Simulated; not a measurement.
Level of theory: DFT PBE, scalar-relativistic, plane waves, PAW. Settings: cutoff 420 eV, Γ-centred meshes spaced at most about 0.3 Å⁻¹, and about 0.25 Å⁻¹ or finer for metals (2π included), Gaussian smearing. No spin polarisation.

These are static total energies at zero pressure.

Two relaxed structures of AlMoW3:

A.

```
CELL_PARAMETERS angstrom
-1.61692 1.61692 7.57374
1.61692 -1.61692 7.57374
1.61692 1.61692 -7.57374
ATOMIC_POSITIONS crystal
Al 0.00001 0.00001 0.00000
Mo 0.19507 0.19507 0.00000
W 0.60184 0.60184 0.00000
W 0.39857 0.39857 0.00000
W 0.80452 0.80452 0.00000
```

B.

```
CELL_PARAMETERS angstrom
-1.61094 1.61094 7.63181
1.61094 -1.61094 7.63181
1.61094 1.61094 -7.63181
ATOMIC_POSITIONS crystal
Al 0.00064 0.00064 0.00000
Mo 0.60184 0.60184 0.00000
W 0.19530 0.19530 0.00000
W 0.39813 0.39813 0.00000
W 0.80410 0.80410 0.00000
```

Question: Which placement of the atoms is lower in energy, and by how much?

Answer: B is lower, by 52 meV/atom. The two share one framework of sites and differ in which element sits where. A has space group I4mm (No. 107), 15.8 Å³/atom and no gap on its mesh; B has space group I4mm (No. 107), 15.8 Å³/atom and no gap. Counting all near atoms (those within 1.25 times the shortest distance at each site; a plus sign parts nearer from farther groups; a slash parts the counts of unlike sites), A has Al 14, Mo 14, W 14/8+6 and B has Al 14, Mo 8+6, W 14/8+6. In A, around Al lie 8 W at 2.76 Å, 1 Mo at 2.95 Å, 1 W at 2.96 Å and 4 Al at 3.23 Å; around Mo lie 8 W at 2.69–2.82 Å, 1 Al at 2.95 Å, 1 W at 3.08 Å and 4 Mo at 3.23 Å; around W on its first site lie 4 Mo at 2.69 Å, 4 Al at 2.76 Å and 6 W at 3.07–3.23 Å; 2 more sites not described. In B, around Al lie 4 Mo at 2.75 Å, 4 W at 2.76 Å, 2 W at 2.97–3.00 Å and 4 Al at 3.22 Å; Mo is surrounded by 4 W at 2.69 Å, 4 Al at 2.75 Å, 2 W at 3.09–3.11 Å and 4 Mo at 3.22 Å; W on its first site has 4 Mo at 2.69 Å, 4 W at 2.82 Å, 1 Al at 2.97 Å and 5 W at 3.10–3.22 Å; 2 more sites not described. Both come from invented guesses. The lowest form computed isn't among them: it has space group R3m (No. 160), 15.8 Å³/atom and lies 57 meV/atom below the best shown.

These runs have no spin–orbit coupling, which can matter for W.
